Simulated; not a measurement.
**CaP2H2O7 with one atom moved — Ca-43 NMR of the central transition**

Cell: a COD entry, relaxed with PBE at fixed cell and then changed (atom 13 (O) moved by 0.15 Å).

```
CELL_PARAMETERS angstrom
3.66380 -4.06410 0.00000
3.66380 4.06410 0.00000
-1.90290 0.00000 9.57596
ATOMIC_POSITIONS crystal
Ca 0.00000 0.00000 0.00000
Ca 0.00000 0.00000 0.50000
H 0.08249 0.49331 0.34839
H 0.50669 0.91751 0.15161
H 0.91751 0.50669 0.65161
H 0.49331 0.08249 0.84839
P 0.77854 0.55087 0.18891
P 0.44913 0.22146 0.31109
P 0.22146 0.44913 0.81109
P 0.55087 0.77854 0.68891
O 0.73225 0.78165 0.12357
O 0.21835 0.26775 0.37643
O 0.28822 0.23882 0.87643
O 0.78165 0.73225 0.62357
O 0.98195 0.63544 0.32487
O 0.36456 0.01805 0.17513
O 0.01805 0.36456 0.67513
O 0.63544 0.98195 0.82487
O 0.84839 0.33336 0.09993
O 0.66664 0.15161 0.40007
O 0.15161 0.66664 0.90007
O 0.33336 0.84839 0.59993
O 0.52294 0.47706 0.25000
O 0.47706 0.52294 0.75000
```

Atom numbers follow the list; atoms alike are taken as one site, whose name carries the number of the first.

All values are calculated (DFT, PBE, plane waves and PAW, scalar-relativistic, 420 eV cutoff, Γ-centred 4×4×3 k-points, Fermi–Dirac smearing 0.02 eV), not measured.

Ca-43 has I = 7/2 and Q = -40.80 mb (Pyykkö 2018); at 35.2 T its Larmor frequency is ν₀ = 101.0 MHz. Only the quadrupole interaction is simulated: positions count from each site's isotropic chemical shift, and J coupling is left out, as are shift anisotropy and dipolar coupling, which fast spinning averages.

(1) What does the Ca-43 spectrum (fast magic-angle spinning) show for each site?

Answers

(1) 

| site | first shell | C_Q (MHz) | η | P_Q (MHz) | δ_QIS (ppm) | breadth (kHz) |
| --- | --- | --- | --- | --- | --- | --- |
| Ca1 | 6 O at 2.24–2.48 Å | 3.76 | 0.49 | 3.91 | -3.82 | 0.896 |
| Ca2 | 6 O at 2.24–2.44 Å | 3.27 | 0.98 | 3.76 | -3.53 | 0.783 |

δ_QIS = −(ν_Q²/30ν₀²)[I(I+1) − 3/4](1 + η²/3) × 10⁶ ppm with ν_Q = 3|C_Q|/[2I(2I−1)]; it falls as 1/B₀² in ppm, and the breadth as 1/B₀ in kHz.

The atoms aren't relaxed after the move (largest force 4.6 eV/Å).

The run took 63 s of wall time (63 s of CPU time) and 0.81 GiB at its peak, on 1 thread of Intel Xeon 6975P-C (Granite Rapids) (x86_64; 16 cores open to the job, memory cap 3.0 GiB, no GPU), a shared host with a load of 0.7 a core.
